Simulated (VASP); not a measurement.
Input of a VASP 6.6.1 run:

INCAR

```
SYSTEM = Al2GaN3
PREC = Normal ; ENCUT = 520
EDIFF = 1E-5 ; ISMEAR = 0
SIGMA = 0.05 ; LREAL = Auto
LASPH = .TRUE. ; NELM = 80
ALGO = Fast ; ISIF = 3
LWAVE = .FALSE. ; LCHARG = .FALSE.
GGA = PE ; IBRION = 2
NSW = 110 ; EDIFFG = -0.03
ISYM = 0 ; KPAR = 2
```

The input KPOINTS:

```
regular mesh
0
G
  6 6 2
  0 0 0
```

The input POSCAR:

```
Al2GaN3
1.0
    3.0811138500      0.0254690700     -0.0222123000
   -1.5185000600      2.7266467600      0.0619583100
   -0.1076804300      0.2846570700     14.9702702000
Al Ga N
4 2 6
Direct
    0.6241362800      0.3062759700      0.1625873400
    0.5995480800      0.3196172300      0.8267490900
    0.3340914700      0.6115927100      0.6736503300
    0.3579820900      0.6911142900      0.3361167300
    0.3560445300      0.6618296600      0.0046213300
    0.6847888600      0.3646161700      0.5090450700
    0.2502802500      0.6209329400      0.1296759600
    0.3259204500      0.6704372900      0.7852753700
    0.7022407600      0.3308763300      0.9596698800
    0.6955252500      0.3051473200      0.6375815300
    0.6670758300      0.3454859200      0.2897921600
    0.2925226700      0.6408030100      0.4617654500
```

Potentials or basis: VASP PAW PBE potentials, release 64 (Al, Ga_d, N).

The run is started by

```bash
$ cat potpaw_PBE.64/Al/POTCAR potpaw_PBE.64/Ga_d/POTCAR potpaw_PBE.64/N/POTCAR > POTCAR
$ mpirun -np 2 vasp_std > vasp.out
```

Predict the band gap on the k mesh.

3.03 eV, direct.

What does it give for the relaxed volume?

11.01 Å³/atom.

Predict the relaxed cell.

a = 3.156 Å, b = 3.158 Å, c = 15.304 Å, α = 89.96°, β = 90.02°, γ = 120.00°.

Estimate the space group after relaxing (to 0.05 Å).

P6_3mc (No. 186).

Step by step:
```
step  energy change (eV)  largest force (eV/Å)  pressure (GPa)  volume (Å³)
   1              0.0000                5.0682           12.88       126.29
   2             -0.4855                3.5140          -10.31       142.26
   3             -1.3976                1.8630           -2.56       134.06
   4             -1.7252                0.9095           -1.34       133.05
   5             -1.7275                0.8233           -1.49       133.13
   6             -1.8198                0.4612            1.21       131.22
   7             -1.8204                0.4494            1.47       131.06
   8             -1.8732                0.3900            0.28       131.88
   9             -1.8809                0.4574           -0.33       132.33
  10             -1.9182                0.2445           -0.52       132.46
  11             -1.9216                0.2742           -0.56       132.50
  12             -1.9324                0.2097            0.44       131.77
  13             -1.9331                0.1750            0.22       131.91
  14             -1.9359                0.1396            0.12       132.00
  15             -1.9360                0.0690            0.11       131.99
  16             -1.9372                0.0579           -0.10       132.16
  17             -1.9373                0.0592           -0.22       132.18
  18             -1.9382                0.0557            0.05       132.03
  19             -1.9384                0.0632            0.16       131.97
  20             -1.9393                0.0460           -0.01       132.07
  21             -1.9393                0.0471           -0.03       132.08
  22             -1.9397                0.0272           -0.04       132.10
```

Cost: the PBE cell relaxation behind this (12 atoms in its input) needed 6.6 min (wall time) on 2 MPI ranks of Intel Xeon 6975P-C (Granite Rapids). The host was shared with other jobs, which can slow a run.
